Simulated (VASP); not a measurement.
Wanted: the native input for a VASP 6.6.1 run.

```
Task                   : single point
Functional             : PBE
Potentials or basis    : VASP PAW PBE potentials, release 64 (Sr_sv, Te)
Cutoff                 : 520 eV
k mesh                 : 4 × 4 × 4
Occupations            : gaussian, width 0.05 eV
Spin                   : no spin polarisation
Dipole correction      : no
Further INCAR settings : ALGO = Normal; EDIFF = 1e-06; NBANDS = 15
```

The structure of SrTe lies in POSCAR:

```
SrTe
1.0
    0.0000000000      3.7367776008      3.7367776008
    3.7367776008      0.0000000000      3.7367776008
    3.7367776008      3.7367776008      0.0000000000
Sr Te
1 1
Direct
    0.0000000000      0.0000000000      0.0000000000
    0.2500000000      0.2500000000      0.2500000000
```

The cell comes from a database or a generator and needn't be the stable form of this composition.

One way to write it, as run:

INCAR

```
PREC = Accurate
ENCUT = 520
EDIFF = 1E-6
ISMEAR = 0
SIGMA = 0.05
LREAL = False
LASPH = True
NELM = 60
ALGO = Normal
ISIF = 2
LWAVE = False
LCHARG = False
GGA = PE
NBANDS = 15
```

KPOINTS

```
regular mesh
0
Gamma
  4 4 4
```

Potentials or basis: VASP PAW PBE potentials, release 64 (Sr_sv, Te).

Run with:

```bash
$ cat potpaw_PBE.64/Sr_sv/POTCAR potpaw_PBE.64/Te/POTCAR > POTCAR
$ mpirun -np 1 vasp_std > vasp.out
```

It gave:

```yaml
Pressure: 0.0 GPa
Band_gap_on_the_k_mesh: 2.75 eV, indirect (least direct gap 2.88 eV)
```

Caveat: spin-orbit coupling is left out, which moves the levels of the heavy elements.

It took 13 s on 1 thread of Intel(R) Xeon(R) Platinum 8488C (Sapphire Rapids) (shared host), peak memory 0.23 GiB.
